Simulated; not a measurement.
## A sheet of GeSO under strain

A free-standing layer, 3 atoms in a cell of 3.100 × 3.100 Å at 120° (1H type), 2.67 Å between its outer nuclei, built from a prototype, its stability not tested in these runs. The program: PBE+D3(BJ), PAW, 420 eV, 15×15×1 mesh. It is strained by x per cent equally along both axes, atoms relaxed; y is the tensile stress along x per length. The small cell can't ripple, as a free sheet would under compression.

| x (%) | y (N/m) | vacuum level over E_F (eV) |
| --- | --- | --- |
| -4.0 | -5.89 | 5.83 |
| -2.0 | ? | ? |
| 0.0 | 0.00 | 6.30 |
| 2.0 | 3.03 | 6.57 |
| 4.0 | 5.49 | 6.84 |
| 7.0 | 8.23 | 7.19 |

Fit y = c1 x + c2 x² to the other rows, give the stiffness, and predict the missing row.

Least squares on the rows shown. y = 1.402 x − 0.02832 x². The stiffness C11 + C12 is 100 c1 = 140 N/m, and the parabola would peak at x = 25 %, far outside the rows, so that is no strength. With a term in x³ added, the coefficient of x becomes 1.516, 8 % more, which shows how far this figure hangs on the form. At x = -2.0 the fit asked for gives -2.92 N/m. The run gave -3.33 N/m, so the fit is 0.41 N/m too high, within twice the rms miss on the fitted rows (0.27 N/m).

In the withheld run the vacuum level lies 6.06 eV over E_F.

Wall-clock times with 3 atoms in the input, where recorded: PBE+D3(BJ) relaxation (5 runs), 48 s to 2 min each; PBE+D3(BJ) cell relaxation, 78 s. They ran on one thread (processor not recorded). The times give a sense of scale, and aren't a controlled comparison. The program was a development build.
